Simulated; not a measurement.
This Ti3SiN4 structure is the end of a relaxation. The cell was found from a structure generator's guess, not taken from experiment.

All numbers below come from an electronic-structure code, DFT PBE, scalar-relativistic, plane waves, PAW. Cutoff 420 eV, Γ-centred mesh, Gaussian smearing, no spin polarisation.

```
Ti Si N
1.0
     2.99166    0.00000    0.00000
     0.00000    8.30137    0.00000
     0.00000    0.00000    3.05701
Ti Si N
3 1 4
Direct
  0.50000 0.26064 0.00267
  0.00000 0.50000 0.50522
  0.50000 0.73936 0.00267
  0.00000 0.00000 0.39267
  0.50000 0.50000 0.00347
  0.00000 0.78094 0.51160
  0.50000 0.00000 0.07006
  0.00000 0.21906 0.51160
```

The zero of energy is the elements' standard structures at the same level (N₂ as a molecule); no fitted shifts are applied.

Task: What space group does it have?

Result: Pmm2 (No. 25), with Ti and Si ordered on rock salt sites. Conventional cell: a = 2.992 Å, b = 8.301 Å, c = 3.057 Å. Ti on a site of symmetry m is surrounded by 1 N at 1.99 Å, 5 N at 2.15–2.19 Å, 2 Si at 2.89 Å and 8 Ti at 2.92–3.06 Å; Ti on a site of symmetry mm2 is surrounded by 4 N at 2.13–2.14 Å, 2 N at 2.33 Å and 12 Ti at 2.92–3.06 Å; Si has 4 N at 1.79–1.85 Å, 2 N at 2.55 Å and 4 Ti at 2.89 Å; N on a site of symmetry mm2 is surrounded by 2 Ti at 1.99 Å and 4 Ti at 2.13–2.14 Å; 2 more sites not described.

Task: What is its formation energy per atom?

Result: −1.26 eV/atom. It lies below the elements, which doesn't yet make it stable against other compounds or structures.

Task: Is it a metal?

Result: Yes, bands cross the Fermi level on the 12×6×12 mesh.

The last run used a 12×6×12 mesh (in the run's order of axes) for its 8-atom cell and Gaussian smearing of 0.10 eV. This cell was reached by moving the atoms of another relaxed cell at random and relaxing again, last within the group found; it had no such test of its own.

Wall-clock times with 8 atoms in the input, where recorded: PBE single point (3 runs), 3.9 to 19 s each; PBE cell relaxation, 2.2 min. They ran on one thread of Intel Xeon 6975P-C (Granite Rapids). Launch command: `dft run input.yaml --threads 1 --pin off --max-ram 2560MiB --backend cpu --events-out ev --progress --plain --runs-dir out`. The times give a sense of scale, and aren't a controlled comparison. The hosts were shared with other jobs. The program was a development build.
